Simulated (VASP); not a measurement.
# MoSi₂: electric field gradients, by potentials

MoSi₂, I4/mmm (no. 139), 3 atoms in the cell.

| Potentials | Vzz of Si (V/Å²) | Vzz of Mo (V/Å²) | Time (s) |
|---|---|---|---|
| Mo_sv, Si | -12.07 | -56.09 | 24 |
| Mo, Si | -12.46 | -59.24 | 19 |
| Mo_sv_GW, Si_GW | -11.15 | -56.44 | 33 |

## Input of the first row

INCAR:
```
GGA = PE ; PREC = Accurate
ENCUT = 450 ; EDIFF = 1E-7
LREAL = False ; LASPH = True
ALGO = Normal ; NELM = 120
LWAVE = False ; LCHARG = False
ISMEAR = 0 ; SIGMA = 0.02
KPAR = 2 ; LEFG = True
QUAD_EFG = -22 0
```

KPOINTS:
```
k-points
0
Gamma
  10 10 10
```

POSCAR:
```
Si2Mo
1.0
   -1.6000000000      1.6000000000      3.9305000000
    1.6000000000     -1.6000000000      3.9305000000
    1.6000000000      1.6000000000     -3.9305000000
Mo Si
1 2
Direct
    0.0000000000      0.0000000000      0.0000000000
    0.6670000000      0.6670000000      0.0000000000
    0.3330000000      0.3330000000      0.0000000000
```

Commands:
```
cat potpaw_PBE.64/Mo_sv/POTCAR potpaw_PBE.64/Si/POTCAR > POTCAR
mpirun -np 2 vasp_std > vasp.out
```

Changes of the last row against the first:
```
- cat potpaw_PBE.64/Mo_sv/POTCAR potpaw_PBE.64/Si/POTCAR > POTCAR
+ cat potpaw_PBE.64/Mo_sv_GW/POTCAR potpaw_PBE.64/Si_GW/POTCAR > POTCAR
```

VASP 6.6.1 took 24 s on 2 cores (Intel Xeon Platinum 8175M @ 2.50GHz (Skylake/Cascade Lake)), a shared host.
